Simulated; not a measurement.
Forms of Si₃F: one energy to predict

Method: DFT PBE, scalar-relativistic, plane waves, PAW. Settings: cutoff 420 eV, Γ-centred meshes spaced at most about 0.3 Å⁻¹, and about 0.25 Å⁻¹ or finer for metals (2π included), Gaussian smearing. No spin polarisation.

These are static total energies at zero pressure. Rows are sorted by volume; energies count from the lowest form computed. Coordination counts Si atoms around F (those within 1.25 times the shortest such distance or 1.15 times the sum of covalent radii, 1.27 where that leaves under three; a plus sign parts nearer from farther groups; the shortest distance is added where it exceeds 1.18 times the sum of covalent radii). The table shows 6 of 7 forms computed.

| row | form | source | atoms | coordination | V (Å³/atom) | gap on mesh (eV) | ΔE (meV/atom) |
| --- | --- | --- | --- | --- | --- | --- | --- |
| 1 | BiF3 (D0_3) type, Fm-3m | invented | 4 | F 8+6 from 2.6 Å | 13.4 | 0 | 0 |
| 2 | P6_3/mcm | invented | 8 | F 6 from 2.5 Å | 14.0 | 0 | 189 |
| 3 | P4/mmm | invented | 4 | F 8+4 from 2.7 Å | 14.0 | 0 | 176 |
| 4 | Pm-3m | invented | 4 | F 12 from 2.7 Å | 14.1 | 0 | ? |
| 5 | P6_3/mmc | invented | 8 | F 6+6 from 2.4 Å | 14.2 | 0 | 189 |
| 6 | Im-3m | invented | 4 | F 6 from 2.5 Å | 14.9 | 0 | 50 |

The cell of row 4:

```cif
data_structure
_symmetry_space_group_name_H-M 'Pm-3m'
_symmetry_Int_Tables_number 221
_cell_length_a 3.8326
_cell_length_b 3.8326
_cell_length_c 3.8326
_cell_angle_alpha 90.000
_cell_angle_beta 90.000
_cell_angle_gamma 90.000
_cell_volume 56.30
loop_
_atom_site_label
_atom_site_type_symbol
_atom_site_symmetry_multiplicity
_atom_site_Wyckoff_symbol
_atom_site_fract_x
_atom_site_fract_y
_atom_site_fract_z
_atom_site_occupancy
Si1 Si 3 c 0.00000 0.50000 0.50000 1
F1 F 1 a 0.00000 0.00000 0.00000 1
```

Problem. How far above the lowest form does the open row lie?

Solution. 0.31 eV/atom, which puts it above row 5, the highest in the table. Counting Si atoms around F, row 4 has F 12 from 2.7 Å and the lowest form (row 1) has F 8+6 from 2.6 Å.

An observed structure of this formula, if there is one, may be missing.

In Fm-3m, Im-3m, P4/mmm, Pm-3m an odd number of electrons in the primitive cell allows no gap without spin; a larger cell or a magnetic state could open one. Cells relaxed within their symmetry can be saddle points. Some structure types and database cells were kept out of the candidates from the start, so a known form may be missing.
